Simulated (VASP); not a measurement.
## VASP 6.6.1 run: InP

INCAR

```
IBRION = -1
LREAL = .FALSE.
LCHARG = .FALSE.
LASPH = .TRUE.
ISMEAR = -1
NELM = 120
ENCUT = 520
ISIF = 2
NSW = 0
LWAVE = .FALSE.
GGA = PE
PREC = Accurate
SIGMA = 0.02
NBANDS = 16
EDIFF = 1E-7
```

KPOINTS

```
KPOINTS created by Atomic Simulation Environment
0
Gamma
3 3 3
0 0 0
```

POSCAR

```
In P
 1.0000000000000000
     0.0667556006000000    2.9537876380000001    2.9537876380000001
     2.9537876380000001    0.0667556006000000    2.9537876380000001
     3.0205432386000002    3.0205432386000002    0.0000000000000000
 In  P
   1   1
Cartesian
  0.0000000000000000  0.0000000000000000  0.0220193341740513
  1.5102716193000001  1.5102716193000001  1.4548744848259485
```

The recommended PBE PAW datasets give the neutral cell 18 valence electrons.

Command

```
mpirun -np 1 vasp_std
```

OSZICAR

```
N       E                     dE             d eps       ncg     rms          rms(c)
DAV:   1     0.115892479380E+03    0.11589E+03   -0.84227E+03   256   0.127E+03
DAV:   2    -0.774027562075E+00   -0.11667E+03   -0.11153E+03   296   0.306E+02
DAV:   3    -0.829655202740E+01   -0.75225E+01   -0.74880E+01   320   0.759E+01
DAV:   4    -0.849327779945E+01   -0.19673E+00   -0.19667E+00   328   0.136E+01
DAV:   5    -0.850461469994E+01   -0.11337E-01   -0.11337E-01   400   0.284E+00    0.557E+00
DAV:   6    -0.802411216933E+01    0.48050E+00   -0.75666E-01   416   0.135E+01    0.340E+00
DAV:   7    -0.798941254284E+01    0.34700E-01   -0.21074E-01   344   0.340E+00    0.130E+00
DAV:   8    -0.799219152068E+01   -0.27790E-02   -0.20260E-02   312   0.163E+00    0.359E-01
DAV:   9    -0.799344588615E+01   -0.12544E-02   -0.19155E-03   304   0.430E-01    0.166E-01
DAV:  10    -0.799369923106E+01   -0.25334E-03   -0.33083E-04   336   0.235E-01    0.115E-01
DAV:  11    -0.799382812385E+01   -0.12889E-03   -0.14063E-04   288   0.980E-02    0.219E-02
DAV:  12    -0.799383042698E+01   -0.23031E-05   -0.14858E-05   352   0.422E-02    0.112E-02
DAV:  13    -0.799383117047E+01   -0.74349E-06   -0.17179E-06   296   0.707E-03    0.698E-03
DAV:  14    -0.799383143441E+01   -0.26393E-06   -0.30105E-07   336   0.412E-03    0.149E-03
DAV:  15    -0.799383147147E+01   -0.37066E-07   -0.36609E-08   240   0.181E-03
   1 F= -.79938315E+01 E0= -.79938298E+01  d E =-.326530E-05
```

Standard output (part)

```
POSCAR found type information on POSCAR InP
 POSCAR found :  2 types and       2 ions
 LDA part: xc-table for (Slater+PW92), standard interpolation
 POSCAR, INCAR and KPOINTS ok, starting setup
 WAVECAR not read
 entering main loop
```

From OUTCAR

```
k-points           NKPTS =      8   k-points in BZ     NKDIM =      8   number of bands    NBANDS=     16

   NELECT =      18.0000    total number of electrons

   dimension x,y,z NGX =    32 NGY =   32 NGZ =   32
   dimension x,y,z NGXF=    64 NGYF=   64 NGZF=   64

  energy-cutoff  :      520.00
  volume of cell :       51.52
      direct lattice vectors                 reciprocal lattice vectors
     0.066755601  2.953787638  2.953787638    -0.173188241  0.173188241  0.169274187
     2.953787638  0.066755601  2.953787638     0.173188241 -0.173188241  0.169274187
     3.020543239  3.020543239  0.000000000     0.165533138  0.165533138 -0.169274187

 k-points in reciprocal lattice and weights: KPOINTS created by Atomic Simulation Env
   0.00000000  0.00000000  0.00000000       0.037
   0.33333333 -0.00000000  0.00000000       0.148
   0.33333333  0.33333333  0.00000000       0.074
  -0.33333333  0.33333333  0.00000000       0.074
   0.00000000  0.00000000  0.33333333       0.148
   0.33333333  0.00000000  0.33333333       0.148
  -0.33333333  0.00000000  0.33333333       0.296
  -0.33333333 -0.33333333  0.33333333       0.074

 E-fermi :   5.3945

 k-point     1 :       0.0000    0.0000    0.0000
  band No.  band energies     occupation
      1      -9.2146      2.00000
      2      -9.2144      2.00000
      3      -9.2114      2.00000
      4      -9.0794      2.00000
      5      -9.0785      2.00000
      6      -6.3104      2.00000
      7       4.9238      2.00000
      8       5.0412      2.00000
      9       5.2120      1.99978
     10       5.5771      0.00022
     11       8.8414      0.00000
     12       9.1104      0.00000
     13       9.3145      0.00000
     14      13.5129      0.00000
     15      14.3993      0.00000
     16      14.4273      0.00000

 k-point     2 :       0.3333   -0.0000    0.0000
  band No.  band energies     occupation
      1      -9.2995      2.00000
      2      -9.1821      2.00000
      3      -9.1807      2.00000
      4      -9.0740      2.00000
      5      -9.0694      2.00000
      6      -5.1831      2.00000
      7       0.6221      2.00000
      8       4.1498      2.00000
      9       4.2923      2.00000
     10       6.4273      0.00000
     11       9.7136      0.00000
     12       9.8050      0.00000
     13      11.2953      0.00000
     14      13.7563      0.00000
     15      13.8316      0.00000
     16      14.2947      0.00000

 k-point     3 :       0.3333    0.3333    0.0000
  band No.  band energies     occupation
      1      -9.3407      2.00000
      2      -9.1487      2.00000
      3      -9.1365      2.00000
      4      -9.1124      2.00000
      5      -9.0546      2.00000
      6      -4.8603      2.00000
      7       0.6057      2.00000
      8       2.9897      2.00000
      9       3.4322      2.00000
     10       6.9627      0.00000
     11       7.9616      0.00000
     12      12.4759      0.00000
     13      12.5739      0.00000
     14      12.5987      0.00000
     15      15.3255      0.00000
     16      18.2134      0.00000

 ...

  Total        0.7915978      0.7915978      0.7599128     -0.6099651      0.0000000      0.0000000
  in kB       24.6189341     24.6189341     23.6335216    -18.9701016      0.0000000      0.0000000
  external PRESSURE =      24.2904632 kB  Pullay stress =       0.0000000 kB

 POSITION                                       TOTAL-FORCE (eV/Angst)
 -----------------------------------------------------------------------------------
      3.02054      3.02054      0.02202         0.000000      0.000000     -0.016119
      1.51027      1.51027      1.45487        -0.000000     -0.000000      0.016119
 -----------------------------------------------------------------------------------
    total drift:                                0.000000      0.000000      0.000209

  FREE ENERGIE OF THE ION-ELECTRON SYSTEM (eV)
  ---------------------------------------------------
  free  energy   TOTEN  =        -7.9938314715 eV

  energy  without entropy=       -7.9938282062  energy(sigma->0) =       -7.99382984
```

It converged. Results: gap between bands v and c on the k mesh 0.37 eV; least direct gap on the k mesh 0.37 eV; pressure 2.4 GPa; largest force 0.02 eV/Å. Band v is the last that the valence electrons fill when counted band by band, and c is the next.

These settings aren't sound, so the numbers aren't properties of the crystal.

On sound settings PBE gives a gap of 0.41 eV on its mesh and a pressure of 1.6 GPa for the intended cell.

The run took about 9.6 s on one core of a shared host (Intel Xeon Platinum 8488C) and held 0.17 GiB at most.
